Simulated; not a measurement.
**BaF2: the band gap up the ladder of functionals**

An exercise on one series of results from a longer session: the logs are not shown, and one member is left open.

Code: an electronic-structure code. PAW datasets, plane waves. Computed at 0 K without zero-point motion; spin polarisation is off.

### The cell

The cell was relaxed beforehand with r2SCAN.

Space group Fm-3m (No. 225), cubic; a = 6.194 Å in the conventional setting, 19.81 Å³ an atom. Around Ba lie 8 F at 2.68 Å; around F lie 4 Ba at 2.68 Å.

As a file:

```
Ba F
1.0
     0.00000    3.09716    3.09716
     3.09716    0.00000    3.09716
     3.09716    3.09716    0.00000
Ba F
1 2
Direct
  0.00000 0.00000 0.00000
  0.25000 0.25000 0.25000
  0.75000 0.75000 0.75000
```

Set-up of the first run:

The input, input.yaml:

```yaml
crystal:
  lattice:
    - [0.0, 3.0971637713, 3.0971637713]
    - [3.0971637713, 0.0, 3.0971637713]
    - [3.0971637713, 3.0971637713, 0.0]
  atoms:
    - { symbol: Ba, position: [0.0, 0.0, 0.0] }
    - { symbol: F, position: [0.25, 0.25, 0.25] }
    - { symbol: F, position: [0.75, 0.75, 0.75] }
kpoints:
  mp_grid: { grid: [8, 8, 8] }
  band_path:
    path:
      - [[0.0, 0.0, 0.0], [0.5, -6.734929375413e-35, 0.5], [0.625, 0.25, 0.625]]
      - [[0.375, 0.375, 0.75], [0.0, 0.0, 0.0], [0.5, 0.5, 0.5], [0.5, 0.25, 0.75], [0.5, -6.734929375413e-35, 0.5]]
    npoints: 10
hamiltonian:
  xc: pbe
scf:
  occupations: { method: fermi_dirac, width: 0.02 }
  n_extra_bands: 4
output:
  forces: true
  stress: true
  eigenvalues: true
```

Launch:

```sh
dft run input.yaml --threads 4 --pin off --max-ram 7372MiB --backend cpu --events-out ev --progress --plain --runs-dir out
```

Steps of the session up to this table: PBE bands along the symmetry lines; r2SCAN; HSE06; PBE+SOC at the same geometry; PBE0 at the same geometry; LDA at the same geometry; One-shot GW from PBE; G0W0 on PBE; Single point with DDH-PBE0; HSE06+SOC at the same geometry; Single point with Hartree-Fock; LC-ωPBE at the same geometry.

One of the session's tables, all rows but one given; the rest of the session is left out.

```
                     level  gap (eV)
                       PBE      6.84
                    r2SCAN      7.41
                     HSE06      8.76
                   PBE+SOC      6.83
                      PBE0      9.53
                       LDA      6.46
G0W0@PBE (177 empty bands)      9.47
G0W0@PBE (440 empty bands)      9.66
                  DDH-PBE0     11.45
                 HSE06+SOC      8.75
              Hartree-Fock         ?
                   LC-ωPBE     14.32
```

Q: Estimate the row for Hartree-Fock from the others.

The run gave: gap (eV): 17.65. In the column «gap (eV)» it is the highest.

Meshes: PBE 8×8×8, r2SCAN 8×8×8, HSE06 6×6×6, PBE+SOC 8×8×8, PBE0 6×6×6, LDA 8×8×8, DDH-PBE0 6×6×6, HSE06+SOC 4×4×4, Hartree-Fock 6×6×6, LC-ωPBE 6×6×6.

In words: LDA gives the least gap, 6.46 eV, and Hartree-Fock the largest, 17.65 eV. PBE reaches 71 % of the G0W0@PBE value, and r2SCAN 77 %. PBE0 lies 0.77 eV above HSE06, which differs from it by screening the long-range exchange. Hartree-Fock lies above G0W0@PBE by 8.0 eV. The G0W0 figures hold for the stated bands, cutoff and mesh and aren't extrapolated.

Caveats from the session: Warnings in the runs' records: stress scf threshold loose, stress exchange threshold loose.

Run times: 12 timed runs behind this (inputs of 3 atoms) took 1.7 s to 2.9 min of wall time each (median 86 s), on 4 threads of Intel Xeon at 2.5 GHz (Skylake/Cascade Lake). For example: LDA single point, 1.7 s; PBE band structure, 2.6 s; r2SCAN single point, 5.5 s; LC-wPBE single point, 58 s; PBE0 single point, 2 min; HSE06 single point, 2.2 min. Each time covers all that its run computed. The hosts were shared with other jobs. The program was a development build.
